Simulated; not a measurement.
**Structure search for Hf3F**

Method: DFT PBE, scalar-relativistic, plane waves, PAW. Settings: cutoff 420 eV, Γ-centred meshes spaced at most about 0.3 Å⁻¹, and about 0.25 Å⁻¹ or finer for metals (2π included), Gaussian smearing. No spin polarisation.

Formation energies are uncorrected and refer to the elements' standard structures at the same level (F₂ as a molecule).

Temperature and zero-point effects are left out. The comparison covers the computed candidates alone. The k mesh leaves some 4 meV/atom of noise in the energy of each metallic cell. Spin–orbit coupling, which can matter for Hf, is left out. In P4/mmm, P6/mmm, Pm-3m, Fm-3m an odd number of electrons in the primitive cell allows no gap without spin; a larger cell or a magnetic state could open one. A magnetic state wasn't ruled out in cells without spin, among them P4/mmm, P6/mmm, Pm-3m, Fm-3m.

Invented guesses were relaxed alike, and ends that match in structure were merged. ΔE counts from the first row. Coordination counts Hf atoms around F (those within 1.25 times the shortest such distance or 1.15 times the sum of covalent radii, 1.27 where that leaves under three; a plus sign parts nearer from farther groups; the shortest distance is added where it exceeds 1.18 times the sum of covalent radii). The ends were matched against large subsets of the Crystallography Open Database and the Materials Project, so a missing match doesn't prove that a structure is unreported.

| # | reached from | type and space group | atoms | Å³/atom | coordination | ΔE (meV/atom) | gap on mesh (eV) | in databases |
| --- | --- | --- | --- | --- | --- | --- | --- | --- |
| 1 | Mn3Fe type (Pmmm), changed on relaxing | P4/mmm (No. 123) | 4 | 19.1 | F 8 from 2.8 Å | 0 | 0.00 | no match |
| 2 | Li3N type (P6/mmm) | P6/mmm (No. 191) | 4 | 21.8 | F 2+6 | 602 | 0.00 | no match |
| 3 | Cu3Au (L1_2) type (Pm-3m) | Pm-3m (No. 221) | 4 | 20.1 | F 12 from 3.1 Å | 602 | 0.00 | no match |
| 4 | Li3Cd type (Fm-3m) | BiF3 (D0_3), Fm-3m (No. 225) | 4 | 20.0 | F 8+6 from 3.0 Å | 721 | 0.00 | no match |

The lowest: Space group P4/mmm (No. 123), tetragonal, a = 3.092 Å, c = 7.989 Å. Hf on a site of symmetry 4/mmm has 12 Hf at 3.09–3.10 Å; around Hf on a site of symmetry 4mm lie 4 F at 2.83 Å, 8 Hf at 3.09–3.10 Å and 1 Hf at 3.58 Å; F is surrounded by 8 Hf at 2.83 Å and 4 F at 3.09 Å. Its energy over the elements is −0.55 eV/atom. Whether it is stable depends on the other phases of the system, which aren't compared here. An observed structure of this formula, if there is one, may be missing.

```
Hf F
1.0
     3.09248    0.00000    0.00000
     0.00000    3.09248    0.00000
     0.00000    0.00000    7.98878
Hf F
3 1
Direct
  0.00000 0.00000 0.50000
  0.50000 0.50000 0.77592
  0.50000 0.50000 0.22408
  0.00000 0.00000 0.00000
```

The second: Space group P6/mmm (No. 191), hexagonal, a = 4.971 Å, c = 4.070 Å. Around Hf on a site of symmetry 6/mmm lie 2 F at 2.04 Å, 12 Hf at 3.52 Å and 2 Hf at 4.07 Å; around Hf on a site of symmetry -6m2 lie 3 F at 2.87 Å, 3 Hf at 2.87 Å and 6 Hf at 3.52 Å; F has 2 Hf at 2.04 Å and 6 Hf at 2.87 Å. Counting Hf atoms around F, the first has F 8 from 2.8 Å and the second has F 2+6. Cells relaxed within their symmetry can be saddle points.

Space group P6/mmm (No. 191). a = 4.971 Å, b = 4.971 Å, c = 4.070 Å, α = 90.00°, β = 90.00°, γ = 120.00°
| atom | site | symmetry | x | y | z |
| --- | --- | --- | --- | --- | --- |
| Hf | 1b | 6/mmm | 0.0000 | 0.0000 | 0.5000 |
| Hf | 2c | -6m2 | 0.3333 | 0.6667 | 0.0000 |
| F | 1a | 6/mmm | 0.0000 | 0.0000 | 0.0000 |

Some candidate types were left out of the draw beforehand, so a known form may be missing.
